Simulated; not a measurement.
These are results of DFT PBE, scalar-relativistic, plane waves, PAW, not measurements. The screen uses 420 eV, coarse Γ-centred meshes (up to 0.6 Å⁻¹ on the start cell), Gaussian smearing of 0.2 eV, tolerances of 0.08 eV/Å and 0.8 GPa and 16 steps at most, with the symmetry of each start kept. No spin polarisation. Energies are free energies per atom, good to about 0.1 eV/atom between metallic cells, end volumes are rough, and groups of ends are read at 0.1 Å.

Two trial cells of NaGa4, not yet relaxed:

A.

```
CELL_PARAMETERS angstrom
6.20416 0.00000 0.00000
-3.10208 5.37296 0.00000
0.00000 0.00000 5.41550
ATOMIC_POSITIONS crystal
Na 0.33333 0.66667 0.75000
Na 0.66667 0.33333 0.25000
Ga 0.12532 0.25063 0.25000
Ga 0.74937 0.87468 0.25000
Ga 0.12532 0.87468 0.25000
Ga 0.87468 0.74937 0.75000
Ga 0.25063 0.12532 0.75000
Ga 0.87468 0.12532 0.75000
Ga 0.00000 0.00000 0.00000
Ga 0.00000 0.00000 0.50000
```

B.

```
CELL_PARAMETERS angstrom
4.69275 0.00000 0.00000
0.00000 4.69275 0.00000
0.00000 0.00000 4.69275
ATOMIC_POSITIONS crystal
Na 0.00000 0.00000 0.00000
Ga 0.25000 0.25000 0.25000
Ga 0.75000 0.75000 0.25000
Ga 0.25000 0.75000 0.75000
Ga 0.75000 0.25000 0.75000
```

Task: Does the order of the two change on relaxation?

Result: As given, B is lower by 1.93 eV/atom. Relaxed, A is lower by 0.37 eV/atom, so the order turns round. A goes from P6_3/mmc at 18.1 Å³/atom to P6_3/mmc at 21.9 Å³/atom and gains 3.57 eV/atom. B goes from P-43m at 20.7 Å³/atom to P-43m at 25.5 Å³/atom and gains 1.27 eV/atom. The closest pair in A goes from Ga–Ga at 1.91 Å to Ga–Ga at 2.65 Å. The closest pair in B goes from Na–Ga at 2.03 Å to Na–Ga at 2.70 Å. At the end: counting all near atoms (those within 1.25 times the shortest distance at each site; a plus sign parts nearer from farther groups; a slash parts the counts of unlike sites), A has Na 12+6, Ga 4+2/6+2 and B has Na 4, Ga 4.

Timing: of two of the runs behind this (PBE cell relaxation; inputs of 5 to 10 atoms), the shorter needed 32 s of wall time and the longer 84 s, on one thread of Intel Xeon at 2.7 GHz. Launch command: `dft run input.yaml --threads 1 --pin off --max-ram 2560MiB --backend cpu --events-out ev --progress --plain --runs-dir out`. The hosts were shared, and the program was a development build.
